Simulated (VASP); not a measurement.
# LiH, band structure: which settings are enough?

LiH, Fm-3m (no. 225), 2 atoms in the cell. LAK; PAW potentials Li_sv, H (PBE set). VASP 6.6.1.

Wanted: band energies at the path's corners within 0.006 eV; gap on the path within 0.003 eV.

What the run is for: bands; Route: KPOINTS_OPT.

Band energies at the path's corners: the two highest filled and two next bands alone, counted from the valence top.

POSCAR:
```
LiH
1.0
    0.0000000000      2.0367500000      2.0367500000
    2.0367500000      0.0000000000      2.0367500000
    2.0367500000      2.0367500000      0.0000000000
Li H
1 1
Direct
    0.0000000000      0.0000000000      0.0000000000
    0.5000000000      0.5000000000      0.5000000000
```

The series start from Plane-wave cutoff (eV): 580; k-point mesh: 8 × 8 × 8; k points a path segment: 12; Precision mode (PREC): Accurate; Bands in all (NBANDS): 14; Aspherical gradient terms in the spheres (LASPH): yes. Each series keeps the choices made before it, and each single choice may use up half of a tolerance.

## Plane-wave cutoff (eV)

| Plane-wave cutoff (eV) | Band energies at the path's corners, largest deviation (eV) | Gap on the path (eV) | Time (s) |
|---|---|---|---|
| 400 | 0.1504 | 3.8672 | 71 |
| 500 | 0.0241 | 3.8738 | 99 |
| 580 | 0.0082 | 3.8768 | 110 |
| 650 | 0.0050 | 3.8762 | 75 |
| 800 (reference) | 0.0000 | 3.8782 | 154 |

Chosen: 800; the next looser run is off by more than half of the tolerance, so convergence isn't shown beyond this value.

## k-point mesh

| k-point mesh | Band energies at the path's corners, largest deviation (eV) | Gap on the path (eV) | Time (s) |
|---|---|---|---|
| 3 × 3 × 3 | 0.0247 | 3.8840 | 91 |
| 4 × 4 × 4 | 0.0201 | 3.8729 | 79 |
| 5 × 5 × 5 | 0.0003 | 3.8782 | 106 |
| 6 × 6 × 6 | 0.0017 | 3.8776 | 110 |
| 8 × 8 × 8 | 0.0004 | 3.8782 | 154 |
| 9 × 9 × 9 | 0.0006 | 3.8783 | 154 |
| 12 × 12 × 12 | 0.0005 | 3.8782 | 212 |
| 15 × 15 × 15 (reference) | 0.0000 | 3.8783 | 284 |

Chosen: 5 × 5 × 5, the loosest value from which every tighter one stays within half of the tolerance.

## k points a path segment

| k points a path segment | Band energies at the path's corners, largest deviation (eV) | Gap on the path (eV) | Time (s) |
|---|---|---|---|
| 5 | 0.0000 | 3.8782 | 52 |
| 8 | 0.0000 | 3.8782 | 65 |
| 12 | 0.0000 | 3.8782 | 106 |
| 20 | 0.0000 | 3.8782 | 120 |
| 32 (reference) | 0.0000 | 3.8782 | 178 |

Chosen: 5.

## Precision mode (PREC)

| Precision mode (PREC) | Band energies at the path's corners, largest deviation (eV) | Gap on the path (eV) | Time (s) |
|---|---|---|---|
| SingleN | 0.0329 | 3.8946 | 35 |
| Normal | 0.0324 | 3.8857 | 35 |
| Accurate (reference) | 0.0000 | 3.8782 | 52 |

Chosen: Accurate; the one before it in the list is off by more than half of the tolerance.

## Bands in all (NBANDS)

| Bands in all (NBANDS) | Band energies at the path's corners, largest deviation (eV) | Gap on the path (eV) | Time (s) |
|---|---|---|---|
| 4 | 0.0005 | 3.8782 | 27 |
| 5 | 0.0020 | 3.8784 | 31 |
| 6 | 0.0003 | 3.8782 | 41 |
| 8 | 0.0003 | 3.8782 | 35 |
| 14 | 0.0002 | 3.8782 | 52 |
| 24 (reference) | 0.0000 | 3.8784 | 83 |

Chosen: 4.

## Aspherical gradient terms in the spheres (LASPH)

| Aspherical gradient terms in the spheres (LASPH) | Band energies at the path's corners, largest deviation (eV) | Gap on the path (eV) | Time (s) |
|---|---|---|---|
| yes | 0.0000 | 3.8782 | 27 |
| no | 0.0000 | 3.8782 | 35 |

Chosen: yes; no other choice that stays within half of the tolerance saves 30 % of the time.

## All choices together

| Input | Band energies at the path's corners, largest deviation (eV) | Gap on the path (eV) | Time (s) |
|---|---|---|---|
| the program's defaults (naive) | 0.0556 | 3.8823 | 16 |
| chosen settings | 0.0006 | 3.8782 | 27 |
| reference settings throughout | 0.0000 | 3.8782 | 659 |

The chosen settings stay within the tolerance of the reference run, but the reference itself isn't shown to be converged in: Plane-wave cutoff (eV).

## The input

INCAR:
```
SYSTEM = LiH
METAGGA = LAK ; ISMEAR = 0
SIGMA = 0.03 ; LWAVE = .False.
LCHARG = .False. ; NBANDS = 4
PREC = Accurate ; LASPH = .True.
LREAL = .False. ; ALGO = Normal
EDIFF = 1E-6 ; NELM = 120
GGA_COMPAT = .False. ; ENCUT = 800
EFERMI = MIDGAP ; LMIXTAU = .True.
```

KPOINTS:
```
Automatic mesh
0
Gamma
  5 5 5
  0 0 0
```

KPOINTS_OPT:
```
path GXWKGLUWLK,UX
5
line-mode
reciprocal
 0.0000000000  0.0000000000  0.0000000000  G
 0.5000000000  0.0000000000  0.5000000000  X

 0.5000000000  0.0000000000  0.5000000000  X
 0.5000000000  0.2500000000  0.7500000000  W

 0.5000000000  0.2500000000  0.7500000000  W
 0.3750000000  0.3750000000  0.7500000000  K

 0.3750000000  0.3750000000  0.7500000000  K
 0.0000000000  0.0000000000  0.0000000000  G

 0.0000000000  0.0000000000  0.0000000000  G
 0.5000000000  0.5000000000  0.5000000000  L

 0.5000000000  0.5000000000  0.5000000000  L
 0.6250000000  0.2500000000  0.6250000000  U

 0.6250000000  0.2500000000  0.6250000000  U
 0.5000000000  0.2500000000  0.7500000000  W

 0.5000000000  0.2500000000  0.7500000000  W
 0.5000000000  0.5000000000  0.5000000000  L

 0.5000000000  0.5000000000  0.5000000000  L
 0.3750000000  0.3750000000  0.7500000000  K

 0.6250000000  0.2500000000  0.6250000000  U
 0.5000000000  0.0000000000  0.5000000000  X
```

Commands:
```
cat potpaw_PBE.64/Li_sv/POTCAR potpaw_PBE.64/H/POTCAR > POTCAR
mpirun -np 1 vasp_std > vasp.out
```

Limits: 5 points a segment give these numbers, but are too few to draw the bands.

The chosen input took VASP 6.6.1 27 s on 1 core (Intel Xeon Platinum 8488C (Sapphire Rapids)), a shared host.
